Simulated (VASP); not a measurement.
A run of VASP 6.6.1 is set up as follows.

Contents of INCAR:

```
  PREC = Accurate
  ENCUT = 520
  EDIFF = 1E-7
  ISMEAR = -1
  SIGMA = 0.05
  LREAL = F
  LASPH = T
  NELM = 80
  ALGO = Normal
  ISIF = 2
  LWAVE = F
  LCHARG = F
  GGA = PE
  IBRION = 2
  NSW = 60
  EDIFFG = -0.01
  KPAR = 4
```

Contents of KPOINTS:

```
Automatic mesh
0
Gamma
  6 6 1
```

The input POSCAR:

```
Si3H3C
1.0
    3.8402969300      0.0000000000      0.0000000000
   -1.9201484600      3.3257947000      0.0000000000
    0.0000000000      0.0000000000     23.6350759500
Si C H
6 2 6
Direct
    0.0000000000      0.0000000000      0.3507498800
    0.6666666700      0.3333333300      0.3839165700
    0.6666666700      0.3333333300      0.4834166500
    0.3333333300      0.6666666700      0.5165833500
    0.3333333300      0.6666666700      0.6160834300
    0.0000000000      0.0000000000      0.6492501200
    0.0000000000      0.0000000000      0.7296391200
    0.0000000000      0.0000000000      0.2703608800
    0.3097004200      0.1548502100      0.7461400200
    0.8451497900      0.1548502100      0.7461400200
    0.8451497900      0.6902995800      0.7461400200
    0.1548502100      0.3097004200      0.2538599800
    0.6902995800      0.8451497900      0.2538599800
    0.1548502100      0.8451497900      0.2538599800
```

Potentials or basis: VASP PAW PBE potentials, release 64 (Si, C, H).

Command:

```console
$ cat potpaw_PBE.64/Si/POTCAR potpaw_PBE.64/C/POTCAR potpaw_PBE.64/H/POTCAR > POTCAR
$ mpirun -np 4 vasp_std > vasp.out
```

Predict the energy gained by relaxing.

0.8 meV/atom.

Estimate the band gap on the k mesh.

1.05 eV, indirect (least direct gap 1.65 eV).

Forces on the atoms (eV/Å):
```
Si   0.000  0.000  0.000
Si   0.000  0.000  0.006
Si   0.000  0.000  0.007
Si   0.000  0.000 -0.007
Si   0.000  0.000 -0.006
Si   0.000  0.000  0.000
C    0.000  0.000  0.005
C    0.000  0.000 -0.005
H   -0.005 -0.003  0.005
H    0.005 -0.003  0.005
H    0.000  0.006  0.005
H    0.000 -0.006 -0.005
H    0.005  0.003 -0.005
H   -0.005  0.003 -0.005
```

PBE gaps usually lie below the measured ones, often by a third to a half.

Run time: the PBE relaxation behind this (14 atoms in its input) took 5.4 min (wall time) on 4 MPI ranks of Intel Xeon 6975P-C (Granite Rapids). The host was shared with other jobs, which can slow a run.
